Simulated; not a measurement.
I started on an O site next to a Si vacancy in α-quartz SiO2, 71 atoms, charge −1

The calculation used an electronic-structure code, DFT, PBEsol, PAW, plane waves.

Command:

```sh
dft run in.yaml --threads 8 --pin off --max-ram 118750MiB --runs-dir r --events-out ev --progress --plain --backend cuda --devices 0,
```

The input less its lattice and atoms:

```yaml
crystal:
  symmetry: { detect: false }
kpoints:
  mp_grid: { grid: [1, 1, 1], shift: [0.25, 0.25, 0.25] }
hamiltonian:
  xc: pbesol
total_charge: -1
scf:
  occupations: { method: fermi_dirac, width: 0.01 }
relax:
  f_tol: 0.03
  max_steps: 80
  escape_saddle: false
  adjacent_minimum: "off"
output:
  forces: true
  eigenvalues: true
  populations: true
  charged_corrections: { epsilon: 4.5 }
```

Start:

```xyz
71
Lattice="9.9016 0.0000 0.0000 -4.9508 8.5751 0.0000 0.0000 0.0000 10.8859" Properties=species:S:1:pos:R:3 pbc="T T T"
Si   -2.6072    8.5529    1.8287
Si   -2.6056    8.5654    7.2577
Si   -0.1622    4.3199    1.8075
Si   -0.1431    4.2940    7.2683
Si    7.2883    0.0064    1.8514
Si    2.3324    8.5689    7.2382
Si    4.8046    4.3037    1.8377
Si    4.8126    4.3043    7.2345
Si   -1.1293    2.0257    3.6501
Si    8.7313    2.0138    9.0870
Si    6.2646    6.2928    3.5838
Si    6.2116    6.2735    9.0700
Si    3.7946    2.0353    9.0814
Si    1.3245    6.2545    3.6163
Si    1.2986    6.2901    9.0609
Si    1.2693    2.2547    0.0255
Si    1.2560    2.2676    5.4708
Si   -1.1675    6.5488    0.0142
Si   -1.1796    6.5299    5.4427
Si    6.2532    2.3054    0.0177
Si    6.2906    2.2966    5.4293
Si    3.8060    6.5476   10.8673
Si    3.7771    6.5930    5.4397
O     1.3608    1.1622    1.1595
O     1.4346    1.1726    6.6324
O    -1.1269    5.4267    1.1547
O    -1.1141    5.4508    6.6019
O     6.2874    1.1313    1.1402
O     6.2840    1.1295    6.5998
O     3.8200    5.4332    1.1572
O     3.8656    5.4530    6.6370
O     3.3114    0.6205    2.9684
O     3.2586    0.6195    8.4328
O     0.8096    4.9257    3.0051
O     0.7722    4.9378    8.3890
O     8.2425    0.6397    2.9679
O     8.2254    0.6345    8.4007
O     5.7650    4.9182    2.9763
O     5.7374    4.9302    8.4333
O     2.7653    2.5138   10.2543
O     0.2809    6.7830    4.8220
O     0.2899    6.8208   10.1994
O     7.7492    2.5153    4.7644
O     7.7362    2.4884   10.2132
O     5.2473    6.8144    4.7974
O     5.2261    6.8129   10.2921
O     0.3377    1.7626    4.2588
O     0.2832    1.7271    9.7195
O    -2.1885    6.0554    4.2783
O    -2.1790    6.0719    9.7449
O     5.2643    1.8058    4.2816
O     5.2316    1.7592    9.7736
O     2.7566    6.0499    4.2822
O     2.7906    6.0606    9.7459
O    -1.0699    3.1662    2.4507
O    -1.1153    3.1717    7.8840
O    -3.5820    7.4218    2.5083
O    -3.5547    7.4385    7.9156
O     3.8607    3.1494    2.4484
O     3.8833    3.1492    7.8941
O     1.3833    7.4662    2.4924
O     1.4054    7.4365    7.8962
O     0.8092    3.6186    0.6383
O     0.7669    3.6607    6.0761
O    -1.6755    7.9561    0.6463
O    -1.6754    7.9595    6.0907
O     5.7702    3.7069    0.6295
O     5.7764    3.6626    6.0821
O     3.2582    7.9548    0.6411
O     3.3076    7.9259    6.0636
I     2.7836    2.5235    4.8276
```

Steps:

```json
{"step": "start", "energy less the first (eV)": "0.000", "largest force component (eV/Å)": "43.449"}
{"step": "1", "energy less the first (eV)": "-8.892", "largest force component (eV/Å)": "14.423"}
{"step": "2", "energy less the first (eV)": "-12.102", "largest force component (eV/Å)": "5.192"}
{"step": "3", "energy less the first (eV)": "-13.266", "largest force component (eV/Å)": "3.074"}
{"step": "4", "energy less the first (eV)": "-14.006", "largest force component (eV/Å)": "0.476"}
{"step": "5", "energy less the first (eV)": "-14.161", "largest force component (eV/Å)": "0.488"}
{"step": "6", "energy less the first (eV)": "-14.233", "largest force component (eV/Å)": "0.424"}
{"step": "7", "energy less the first (eV)": "-14.301", "largest force component (eV/Å)": "0.273"}
{"step": "8", "energy less the first (eV)": "-14.356", "largest force component (eV/Å)": "0.141"}
{"step": "9", "energy less the first (eV)": "-14.366", "largest force component (eV/Å)": "0.087"}
{"step": "10", "energy less the first (eV)": "-14.366", "largest force component (eV/Å)": "0.515"}
{"step": "11", "energy less the first (eV)": "-14.381", "largest force component (eV/Å)": "0.141"}
{"step": "12", "energy less the first (eV)": "-14.387", "largest force component (eV/Å)": "0.038"}
{"step": "13", "energy less the first (eV)": "-14.388", "largest force component (eV/Å)": "0.029"}
```

End:

```
Si O I
1.0
     9.90164    0.00000    0.00000
    -4.95082    8.57507    0.00000
     0.00000    0.00000   10.88588
Si O I
23 47 1
Direct
  0.24125 0.01205 0.18142
  0.23986 0.99701 0.67313
  0.23394 0.49756 0.16869
  0.23447 0.49438 0.66211
  0.72941 0.00532 0.16747
  0.73742 0.00274 0.67084
  0.74256 0.49348 0.15419
  0.73628 0.50114 0.66482
  0.98949 0.23161 0.33996
  0.00363 0.22725 0.83140
  0.99487 0.73482 0.33099
  0.99554 0.73763 0.83792
  0.50479 0.24078 0.83363
  0.49835 0.73995 0.33219
  0.49363 0.73733 0.83510
  0.26944 0.26742 0.00079
  0.24878 0.24821 0.50073
  0.26316 0.77065 0.01223
  0.26012 0.76114 0.49986
  0.77709 0.27625 0.99729
  0.75723 0.25937 0.49906
  0.75809 0.76545 0.00171
  0.76158 0.76585 0.49956
  0.21175 0.13703 0.10755
  0.20891 0.12951 0.61483
  0.20193 0.63033 0.11220
  0.19829 0.62189 0.60117
  0.71457 0.14312 0.10260
  0.72499 0.14909 0.62283
  0.71177 0.63224 0.10416
  0.70457 0.63463 0.60700
  0.34893 0.08966 0.30301
  0.37228 0.07337 0.77916
  0.36839 0.57641 0.27258
  0.36447 0.57697 0.76941
  0.85682 0.07264 0.27670
  0.87192 0.06099 0.77637
  0.86264 0.57276 0.27109
  0.86657 0.57587 0.77401
  0.43056 0.30155 0.93708
  0.42245 0.78984 0.44190
  0.41768 0.79358 0.94152
  0.93079 0.30373 0.44544
  0.93237 0.29061 0.93459
  0.92251 0.79322 0.43935
  0.91884 0.80299 0.93472
  0.10188 0.17918 0.40823
  0.13789 0.20255 0.89350
  0.13018 0.70977 0.39282
  0.12829 0.71802 0.90845
  0.62727 0.18099 0.39885
  0.64213 0.21955 0.89306
  0.63059 0.70823 0.39151
  0.62177 0.70391 0.89808
  0.07822 0.36008 0.23202
  0.07668 0.35542 0.72182
  0.07191 0.87000 0.22681
  0.07580 0.86578 0.72977
  0.58639 0.33496 0.18096
  0.57233 0.36867 0.72393
  0.56568 0.87051 0.22486
  0.57301 0.87221 0.73115
  0.29198 0.42862 0.05813
  0.29557 0.42017 0.55617
  0.30627 0.93213 0.08262
  0.29447 0.92017 0.56776
  0.83325 0.45123 0.04710
  0.79106 0.42801 0.55752
  0.78525 0.92562 0.06339
  0.78601 0.92595 0.55932
  0.46990 0.31447 0.36107
```

The run converged.

Time: 22 s of wall time on one NVIDIA GB300 with 8 processor threads, on a host shared with other runs; peak host memory 2 GiB.

Task: How much energy did the relaxation gain, and which atom moved most?

Result: 14.39 eV in 13 steps, from a start with small random displacements; atom 71 (I) moved 0.97 Å, the median atom 0.10 Å (drift of the whole cell removed).

The run had no spin, and a state with a moment may lie lower. The one k point has no symmetry partners, which can distort the end along one axis.
